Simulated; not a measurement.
All numbers below come from DFT PBE, scalar-relativistic, plane waves, PAW. Settings: cutoff 420 eV, Γ-centred meshes spaced at most about 0.3 Å⁻¹, and about 0.25 Å⁻¹ or finer for metals (2π included), Gaussian smearing. No spin polarisation.

Temperature and zero-point effects are left out.

Compare these two cells of Li₂P, each relaxed at this level.

A.

```xyz
6
Lattice="-2.0808 2.0808 5.7384 2.0808 -2.0808 5.7384 2.0808 2.0808 -5.7384" Properties=species:S:1:pos:R:3 pbc="T T T"
Li    0.0000    2.0808    0.0000
Li    2.0808    0.0000    0.0000
Li    0.0000    0.0000    3.6858
Li    0.0000    0.0000    7.7910
P     0.0000    0.0000    1.1835
P     0.0000    0.0000   10.2933
```

B.

```xyz
6
Lattice="2.4210 -3.7351 0.0000 2.4210 3.7351 0.0000 -1.5884 0.0000 4.5626" Properties=species:S:1:pos:R:3 pbc="T T T"
Li   -0.0450    1.1920    3.4409
Li    3.2986    1.1920    1.1217
Li   -0.0450   -1.1920    3.4409
Li    3.2986   -1.1920    1.1217
P     2.3162    0.0000    3.2524
P     0.9374    0.0000    1.3102
```

Problem. Which would you expect to be lower, and how large is the difference?

Solution. B is lower, by 172 meV/atom. A has space group I4/mmm (No. 139), 16.6 Å³/atom and no gap on its mesh; B has space group C2/m (No. 12), 13.8 Å³/atom and no gap. Counting P atoms around Li (those within 1.25 times the shortest such distance or 1.15 times the sum of covalent radii; a plus sign parts nearer from farther groups; a slash parts the counts of unlike sites), A has Li 4/1+4 and B has Li 5. A and B both hold P–P pairs. The denser one is the lower, and pressure would at first widen the difference. In A, Li on a site of symmetry mmm is surrounded by 4 P at 2.39 Å and 8 Li at 2.92–2.94 Å; Li on a site of symmetry 4mm has 1 P at 2.50 Å, 4 Li at 2.92 Å and 4 P at 3.07 Å; P has 1 P at 2.37 Å, 5 Li at 2.39–2.50 Å and 4 Li at 3.07 Å. In B, Li is surrounded by 1 Li at 2.38 Å, 5 P at 2.55–2.78 Å and 6 Li at 2.70–2.85 Å; P has 1 P at 2.38 Å and 10 Li at 2.55–2.78 Å. Origin: A, invented; B, invented, then shaken at random and relaxed again.

Cells relaxed within their symmetry can be saddle points.
